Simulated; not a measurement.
# LuAs: the cell at several levels of theory

An exercise on one series of results from a longer session: the logs are not shown, and one member is left open.

Code: an electronic-structure code. PAW datasets, plane waves, zero pressure. Computed, not measured; no magnetism was allowed, and the structure may never have been made.

### Starting point

It is cubic, F-43m (No. 216); a = 6.878 Å in the conventional setting, 40.67 Å³ an atom. Around Lu lie 4 As at 2.98 Å; around As lie 4 Lu at 2.98 Å.

The structure in full:

```
CELL_PARAMETERS angstrom
0.00000 3.43881 3.43881
3.43881 0.00000 3.43881
3.43881 3.43881 0.00000
ATOMIC_POSITIONS crystal
Lu 0.00000 0.00000 0.00000
As 0.25000 0.25000 0.25000
```

Set-up of the first run:

input.yaml reads:

```yaml
crystal:
  lattice:
    - [0.0, 3.4388136733, 3.4388136733]
    - [3.4388136733, 0.0, 3.4388136733]
    - [3.4388136733, 3.4388136733, 0.0]
  atoms:
    - { symbol: Lu, position: [0.0, 0.0, 0.0] }
    - { symbol: As, position: [0.25, 0.25, 0.25] }
kpoints:
  mp_grid: { grid: [6, 6, 6] }
hamiltonian:
  xc: pbe
scf:
  occupations: { method: fermi_dirac, width: 0.02 }
relax:
  f_tol: 0.005
  cell: {}
```

Started as:

```console
dft run input.yaml --threads 2 --pin off --max-ram 2211MiB --backend cpu --events-out ev --progress --plain --runs-dir out
```

Among the steps run: PBE: cell and atoms; Relaxation with r2SCAN; Relaxing with PBEsol; Relaxing with LDA; HSE06: cell and atoms.

One of the session's tables, all rows but one given; the rest of the session is left out.

It belongs to the step «The cells side by side». 

```
 level  a (Å)  volume (Å³/atom)
   PBE  6.352            32.029
r2SCAN  6.311            31.416
PBEsol  6.264            30.728
   LDA  6.195            29.726
 HSE06      ?                 ?
```

**Question.** Estimate the row for HSE06.

The run gave: a (Å): 6.351; volume (Å³/atom): 32.023. In the column «a (Å)» it lies between r2SCAN (6.311) and PBE (6.352).

The volume spreads over 7.7 % between the levels. The meshes differ: PBE 6×6×6, r2SCAN 6×6×6, PBEsol 6×6×6, LDA 6×6×6, HSE06 4×4×4.

Wall-clock times with 2 atoms in the input: PBEsol relaxation, 13 s; LDA relaxation, 14 s; PBE relaxation, 22 s; r2SCAN relaxation, 27 s; HSE06 relaxation, 1.8 min. They ran on 2 threads of Arm Neoverse N1. This isn't a like-for-like benchmark. The hosts were shared with other jobs. The program was a development build.
